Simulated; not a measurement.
Input

```yaml
crystal:
  lattice:
    - [2.7272737125, 0.0, 0.0]
    - [-1.3636368562, 2.3618883181, 0.0]
    - [0.0, 0.0, 10.0799273136]
  atoms:
    - { symbol: Nb, position: [0.0, 1.0, 0.0] }
    - { symbol: Nb, position: [0.0, 1.0, 0.5] }
    - { symbol: Nb, position: [0.3333333333, 0.6666666667, 0.25] }
    - { symbol: Nb, position: [0.6666666667, 0.3333333333, 0.75] }
hamiltonian:
  xc: lda
  pseudopotentials:
    kind: paw
    paw:
      Nb: "pseudopotentials/Nb.paw"
basis:
  ecutwfc: 420
  fft_grid_basis: typed
kpoints:
  mp_grid: { grid: [15, 15, 4], shift: [0, 0, 0] }
magnetization:
  spin_polarized: false
scf:
  occupations: { method: fermi_dirac, width: 0.1 }
  lower_state_search: "off"
output:
  stress: true
  write_density: true
  write_potential: true
  elf: true
  volumetric_format: npy
```

Terminal output

```
Warning: the record states the generating functional pbe (its physics header spells it `PBE`), which answers neither for hamiltonian.xc's functional nor for the lda family's — results may be inconsistent (PPs are generated against a specific XC)
Engine: dft, x86_64-unknown-linux-gnu
Pseudopotentials: kind: paw
Pseudopotential: Nb, paw, valence charge 13, recommended cutoff 420 eV (normal) 
Functional definition: SPW92
  exchange = slater_x
  correlation = pw_c
Crystal: 4 atoms, lattice volume = 64.930 Å³
Basis set: ecut = 420 eV, 1275 PW (Γ)
Bands: 32, of which v1, the nominal top of the filled ones, is band 26 counted from 1 (25 counted from 0)
Symmetry: 24 space group operations
Space group: P63/mmc (ITA 194), of the structure as read, at distance tolerance 4.0e-5 Å
k-points: 81 of 900
Non-local potential: Nb, projectors of the file, l = 0: 3, l = 1: 2, l = 2: 2, l = 3: 1
PAW form: soft (Blöchl's): semilocal exchange-correlation on the pseudo side does not see the compensation charge
PAW frozen core: Nb, regenerated for the run's functional, and the local potential with it (the file was generated under x = pbe(κ = 0.804, μ = 0.2195149727645171), c = pbe(β = 0.06672455060314922))
PAW one-centre angular grid: Nb, 590 points (default); XC on 64 Gauss nodes
Initial density: superposition of atomic densities (neutral atoms: chi_scale 0, normalization atom), corrected by the library's trained network
Initial wavefunctions: pseudopotential atomic-orbital guess
Functional: x = slater, c = lda
SCF iter   1: F=—  HF=-17768.942188 eV  |F-HF|=—  |Δ(HF+E_count)|=         —  Δρ=7.52e-3  dr2=2.00e-2  ethr=1.77e-3  ⟨swp⟩=5.4  Hψ=21850  notcnv=0  defer=42
automatic band count: the SCF goes on with 38 bands, as 32 were too few: the levels above may hold too much charge
SCF iter   2: F=—  HF=-17768.938105 eV  |F-HF|=—  |Δ(HF+E_count)|=   4.08e-3  Δρ=4.41e-3  dr2=8.91e-3  ethr=3.84e-5  ⟨swp⟩=1.0  Hψ=3728  notcnv=0  defer=79
SCF iter   3: F=—  HF=-17768.936277 eV  |F-HF|=—  |Δ(HF+E_count)|=   1.83e-3  Δρ=4.47e-4  dr2=7.94e-5  ethr=1.71e-5  ⟨swp⟩=2.3  Hψ=4802  notcnv=0  defer=79
SCF iter   4: F=—  HF=-17768.936263 eV  |F-HF|=—  |Δ(HF+E_count)|=   1.41e-5  Δρ=1.23e-4  dr2=2.88e-5  ethr=1.53e-7  ⟨swp⟩=2.0  Hψ=5058  notcnv=0  defer=79
SCF iter   5: F=—  HF=-17768.936259 eV  |F-HF|=—  |Δ(HF+E_count)|=   3.82e-6  Δρ=3.39e-5  dr2=1.02e-6  ethr=5.55e-8  ⟨swp⟩=1.0  Hψ=2931  notcnv=0  defer=79
SCF iter   6: F=-17768.936259 eV  HF=-17768.936259 eV  |F-HF|=7.52e-8  |Δ(HF+E_count)|=   2.42e-7  Δρ=7.33e-6  dr2=8.41e-8  ethr=1.92e-10  ⟨swp⟩=11.3  Hψ=17942  notcnv=0
SCF 1 converged in 6 iterations: F = -17768.936259 eV  dr2 = 8.41e-8
SCF converged after 6 iterations
Free energy (F): -17768.936259 eV
Harris-Foulkes:  -17768.936259 eV  (|F-HF|=7.52e-8)
Internal energy: -17768.792624 eV  (E = F + TS)
E sigma→0 (E₀):  -17768.864441 eV
Entropy (-TS):   -0.143634 eV (-35.909 meV/atom)
Fermi energy:    20.133808 eV
--- Per-component energies (eV) ---
  E_band       = -162.047495
  E_kinetic    = 1603.412586
  E_local      = -2580.041702  (includes V_loc(G=0)·N_el)
  E_nonlocal   = 502.483379
  E_hartree    = 809.964615
  E_xc         = -704.906257
  E_vxc        = -859.937475  (∫ρ·V_xc dr)
  E_paw        = -11863.048584  (= ΣΔE_a)
  E_vpaw       = -447.891758  (= ΣTr[D̂ρ^β])
  E_aug_tail   = 0.000027  (compensation charges beyond the density's cutoff)
  E_ewald      = -5538.359466
  E_core_change = 1.702777  (= ΣΔE_core)
  E_smearing   = -0.143634  (= −TS)
  E_closure    = 0.000000  (closes the sum)
  Σ components = -17768.936259   (vs F -17768.936259, Δ=0.00e0)
--- Stress (GPa, compression-positive) ---
       18.068502      -0.000000       0.000000
        0.000000      18.068502       0.000000
        0.000000       0.000000      16.657284
  P = ⅓ Tr σ = 17.5981 GPa (175.981 kbar)
--- Band table (eV; the first three rows and the last of 81) ---
  k-point 0: bands = ["-34.3762", "-34.2790", "-34.2613", "-34.1615", "-11.1602", "-10.4807", "-10.4717", "-9.7358", "-9.3903", "-9.3903", "-9.3411", "-9.3411", "-9.3192", "-9.3192", "-9.2693", "-9.2693", "13.7134", "15.4290", "15.4471", "15.8566", "18.6246", "18.6432", "18.7451", "20.2944", "20.2944", "20.4317", "20.4317", "20.6336", "20.6336", "20.7903", "20.7903", "21.0422", "23.3210", "23.3210", "24.0655", "24.0655", "24.4243", "24.4243"]
  k-point 1: bands = ["-34.3683", "-34.3118", "-34.2281", "-34.1698", "-11.1098", "-10.7439", "-10.2003", "-9.7945", "-9.3859", "-9.3859", "-9.3554", "-9.3554", "-9.3048", "-9.3048", "-9.2738", "-9.2738", "13.8622", "14.8674", "15.7771", "15.8678", "18.4955", "18.6939", "19.1581", "20.3194", "20.3194", "20.4235", "20.4235", "20.6388", "20.6388", "20.7268", "20.7569", "20.7569", "23.4015", "23.4015", "23.8768", "23.8768", "24.6399", "24.6399"]
  k-point 2: bands = ["-34.3457", "-34.3457", "-34.1934", "-34.1934", "-10.9649", "-10.9649", "-9.9594", "-9.9594", "-9.3734", "-9.3734", "-9.3734", "-9.3734", "-9.2865", "-9.2865", "-9.2865", "-9.2865", "14.2793", "14.2793", "15.8734", "15.8734", "18.5755", "18.5755", "19.9708", "19.9708", "20.3781", "20.3781", "20.3781", "20.3781", "20.6857", "20.6857", "20.6857", "20.6857", "23.6100", "23.6100", "23.6100", "23.6100", "24.9685", "24.9685"]
  k-point 80: bands = ["-33.8648", "-33.8648", "-33.8472", "-33.8472", "-10.9173", "-10.9173", "-10.8267", "-10.8267", "-10.7694", "-10.7694", "-10.6709", "-10.6709", "-9.9944", "-9.9944", "-9.9861", "-9.9861", "16.9572", "16.9572", "17.9479", "17.9479", "18.3701", "18.3701", "18.5188", "18.5188", "19.6620", "19.6620", "19.7230", "19.7230", "21.3075", "21.3075", "22.0391", "22.0391", "24.4969", "24.4969", "24.8705", "24.8705", "30.0214", "30.0214"]
```

Run time: the run behind this (4 atoms in its input) took 3.2 s on 2 threads (processor not recorded). The program was a development build.
